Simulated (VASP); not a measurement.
# Al2GaN3: relaxation of cell and atoms with PBE

The system is Al2GaN3.

```
Al Ga N
1.0
     6.34911    0.05359    0.01065
    -1.56407    2.73398    0.01778
     0.01305    0.05782    7.65273
Al Ga N
4 2 6
Direct
  0.94281 0.98589 0.66339
  0.51314 0.10485 0.65642
  0.31871 0.31985 0.33675
  0.79032 0.22922 0.29862
  0.18450 0.70714 0.99699
  0.69434 0.68988 0.98836
  0.98122 0.97622 0.91530
  0.52835 0.99877 0.89070
  0.26498 0.20949 0.59407
  0.81803 0.22575 0.62977
  0.16658 0.64103 0.26822
  0.69130 0.67067 0.25042
```

The cell was built by a generator and needn't be a form met in nature.

```json
{"Program": "VASP 6.6.1", "Task": "relaxation of cell and atoms", "Functional": "PBE", "Potentials or basis": "VASP PAW PBE potentials, release 64 (Al, Ga_d, N)", "Cutoff": "520 eV", "k mesh": "6 × 6 × 3", "Occupations": "gaussian, width 0.05 eV", "Spin": "no spin polarisation", "Further INCAR settings": "PREC = Normal; LREAL = Auto; ALGO = Fast; EDIFF = 1e-05; ISYM = 0; IBRION = 2; EDIFFG = -0.03; NSW = 110; ISIF = 3"}
```

```
Relaxed volume                         : 11.02 Å³/atom
Relaxed cell                           : a = 6.293 Å, b = 3.147 Å, c = 7.711 Å, α = 90.01°, β = 90.00°, γ = 119.99°
Space group after relaxing (to 0.05 Å) : P3m1 (No. 156)
Energy gained by relaxing              : 885.8 meV/atom
Ionic steps                            : 35
Pressure after relaxing                : 0.0 GPa
Largest force after relaxing           : 0.022 eV/Å
Band gap on the k mesh                 : 2.82 eV, direct
```

Forces on the atoms (eV/Å):
```
Al   0.016  0.005  0.003
Al  -0.007  0.008  0.000
Al   0.008  0.005  0.003
Al   0.009  0.009  0.015
Ga   0.007  0.002 -0.020
Ga  -0.001 -0.017  0.015
N   -0.003 -0.007 -0.004
N   -0.009  0.003  0.010
N    0.000 -0.016 -0.003
N   -0.016  0.002 -0.010
N   -0.008  0.008  0.009
N    0.004 -0.002 -0.017
```

Step by step:
```
step  energy change (eV)  largest force (eV/Å)  pressure (GPa)  volume (Å³)
   1              0.0000               29.6800           22.79       133.47
   2              2.6286               13.0152           -9.86       165.30
   3              0.6097               16.9240           -7.91       160.90
   4             -1.0324               18.6702           -6.11       157.25
   5             -5.0215               12.9218            0.20       145.18
   6             -6.1312                8.9133            2.52       139.28
   7             -6.0993                6.3892            5.52       136.37
   8             -6.2049                8.1022            3.36       138.18
   9             -7.8376                6.7941           -8.84       145.19
  10             -8.3694                4.3208           -7.04       142.23
  11             -9.8901                2.0083           -3.62       135.89
  12             -9.9281                2.2116           -2.39       134.77
  13            -10.4128                0.9733            2.55       130.53
  14            -10.4135                0.9919            2.24       130.67
  15            -10.5398                0.4757           -0.41       132.47
  16            -10.5420                0.4632           -0.82       132.74
  17            -10.5785                0.2641           -0.16       132.27
  18            -10.5844                0.3818            0.28       132.01
  19            -10.6060                0.1910            0.17       132.08
  20            -10.6098                0.2103            0.13       132.12
  21            -10.6209                0.1421           -0.14       132.32
  22            -10.6221                0.1390           -0.21       132.40
  23            -10.6222                0.1556           -0.23       132.42
  24            -10.6262                0.1003            0.08       132.19
  25            -10.6265                0.1168            0.12       132.14
  26            -10.6282                0.0557            0.04       132.25
  27            -10.6283                0.0684           -0.01       132.27
  28            -10.6283                0.0923           -0.04       132.31
  29            -10.6283                0.0788           -0.06       132.28
  30            -10.6291                0.0456           -0.02       132.26
  31            -10.6292                0.0490           -0.02       132.26
  32            -10.6295                0.0376            0.04       132.21
  33            -10.6295                0.0312            0.04       132.22
  34            -10.6295                0.0335            0.05       132.22
  35            -10.6297                0.0223           -0.03       132.28
```

Final structure:
```cif
data_structure
_symmetry_space_group_name_H-M 'P 1'
_symmetry_Int_Tables_number 1
_cell_length_a 6.2935
_cell_length_b 3.1474
_cell_length_c 7.7106
_cell_angle_alpha 90.011
_cell_angle_beta 89.999
_cell_angle_gamma 119.994
_cell_volume 132.28
loop_
_atom_site_label
_atom_site_type_symbol
_atom_site_fract_x
_atom_site_fract_y
_atom_site_fract_z
_atom_site_occupancy
Al1 Al 0.99127 0.97958 0.66285 1
Al2 Al 0.49139 0.97962 0.66276 1
Al3 Al 0.32420 0.31277 0.33493 1
Al4 Al 0.82418 0.31289 0.33481 1
Ga1 Ga 0.15784 0.64718 0.99957 1
Ga2 Ga 0.65789 0.64723 0.99935 1
N1 N 0.99137 0.98057 0.90885 1
N2 N 0.49131 0.98030 0.90870 1
N3 N 0.32475 0.31330 0.58248 1
N4 N 0.82484 0.31298 0.58250 1
N5 N 0.15765 0.64603 0.25604 1
N6 N 0.65758 0.64630 0.25616 1
```

Levels at points of the mesh, in eV from the valence-band top:
```tsv
k point	band 30	band 31	band 32	band 33	band 34	band 35	band 36	band 37	band 38	band 39
(0.00, 0.00, 0.00)	-0.75	-0.75	-0.24	0.00	0.00	2.82	3.09	5.49	6.08	6.24
(0.50, 0.00, 0.00)	-1.01	-0.65	-0.65	-0.64	-0.64	4.95	4.95	5.30	5.30	7.29
(0.00, 0.50, 0.00)	-1.92	-1.36	-1.35	-1.18	-1.18	3.09	3.09	6.25	6.25	6.58
(0.50, 0.50, 0.00)	-2.09	-1.89	-1.89	-0.92	-0.91	5.22	5.22	5.42	5.43	7.28
```

Run time: 16 min on 4 MPI ranks on Intel(R) Xeon(R) Platinum 8259CL CPU @ 2.50GHz (Skylake/Cascade Lake), on a shared host, peak memory 0.31 GiB a rank.

Caveat: an odd mesh through Γ misses points on the zone boundary, where band edges often lie.
